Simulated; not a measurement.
# KLaSe2 (NaFeO2 type): other levels of theory at one geometry

The task here is to estimate one member of a computed series from the others.

Computed with an electronic-structure code (DFT at several levels, plane waves, PAW, unless a step's input says otherwise).

4 further runs of the same task are left out: 4 that didn't finish.

**The starting structure**

Symmetry: R-3m, No. 166, trigonal system. The conventional cell has a = 4.451 Å, b = 4.451 Å, c = 23.020 Å, α = 90.00°, β = 90.00°, γ = 120.00°. K (site symmetry -3m) is surrounded by 6 Se at 3.39 Å. La (site symmetry -3m) is surrounded by 6 Se at 3.04 Å. Se (site symmetry 3m) has 3 La at 3.04 Å and 3 K at 3.39 Å as nearest neighbours.

Coordinates:

```
CELL_PARAMETERS angstrom
2.22531 1.28478 7.67339
-2.22531 1.28478 7.67339
0.00000 -2.56957 7.67339
ATOMIC_POSITIONS crystal
K 0.50000 0.50000 0.50000
La 0.00000 0.00000 0.00000
Se 0.26291 0.26291 0.26291
Se 0.73709 0.73709 0.73709
```

An earlier run at PBE left this cell at 32.908 Å³/atom and 0.01 GPa (10×10×10 mesh), mesh gap 2.32 eV.

Levels to run: PBE+SOC; r²SCAN; PBEsol; LDA; HSE06. Hardware: 2 threads of Arm Neoverse V2, shared host.

The first run:

input.yaml

```yaml
crystal:
  lattice:
    - [2.2253088074, 1.284782639, 7.6733932899]
    - [-2.2253088074, 1.284782639, 7.6733932899]
    - [0.0, -2.5695652779, 7.6733932899]
  atoms:
    - { symbol: K, position: [0.5, 0.5, 0.5] }
    - { symbol: La, position: [0.0, 0.0, 0.0] }
    - { symbol: Se, position: [0.2629051849, 0.2629051849, 0.2629051849] }
    - { symbol: Se, position: [0.7370948151, 0.7370948151, 0.7370948151] }
basis:
  ecutwfc: 420
  ecutrho_ratio: 4
kpoints:
  mp_grid: { grid: [10, 10, 10] }
hamiltonian:
  xc: pbe
scf:
  occupations: { method: gaussian, width: 0.05 }
output:
  forces: true
  stress: true
  eigenvalues: true
  populations: true
  hubbard: { sites: [{ species: La, l: f }] }
  dos: { projected: true, de: 0.02 }
  write_density: true
  write_potential: true
  elf: true
  volumetric_format: npy
magnetization:
  noncollinear: true
  spin_orbit: true
```

Started as:

```console
dft run input.yaml --threads 2 --pin off --max-ram 2662MiB --backend cpu --events-out ev --progress --plain --runs-dir out
```

Among the steps run: PBE+SOC; r²SCAN; PBEsol; LDA; HSE06.

One table of the session follows, with a row left open; its other results are not shown here.

| level | gap on the mesh (eV) | pressure (GPa) |
| --- | --- | --- |
| PBE | 2.32 | 0.0 |
| LDA | 2.19 | -3.2 |
| PBEsol | 2.23 | -1.8 |
| PBE+SOC | 2.19 | 0.0 |
| r²SCAN | ? | ? |
| HSE06 | 3.06 | -0.4 |

Q: Estimate the row for r²SCAN from the others.

**Answer.** gap on the mesh (eV): 2.68; pressure (GPa): -0.4. In the column «gap on the mesh (eV)» it lies between PBE (2.32) and HSE06 (3.06).

The pressure runs from -3.2 GPa (LDA) to 0.0 GPa (PBE); a negative pressure means that level wants a smaller cell, a positive one a larger cell. The gap is widest with HSE06 (3.06 eV) and narrowest with LDA (2.19 eV). Total energies of different levels have different zeros and can't be compared.

To keep in mind: Warnings in the runs' records: stress scf threshold loose, stress exchange threshold loose.

Wall-clock times with 4 atoms in the input: LDA single point, 18 s; PBEsol single point, 19 s; r2SCAN single point, 39 s; HSE06 single point, 82 s; PBE single point, 83 s; PBE single point with spin-orbit coupling, 2.7 min. They ran on 2 threads of Arm Neoverse V2. This isn't a like-for-like benchmark. The machines were shared with other jobs. The program was a development build.
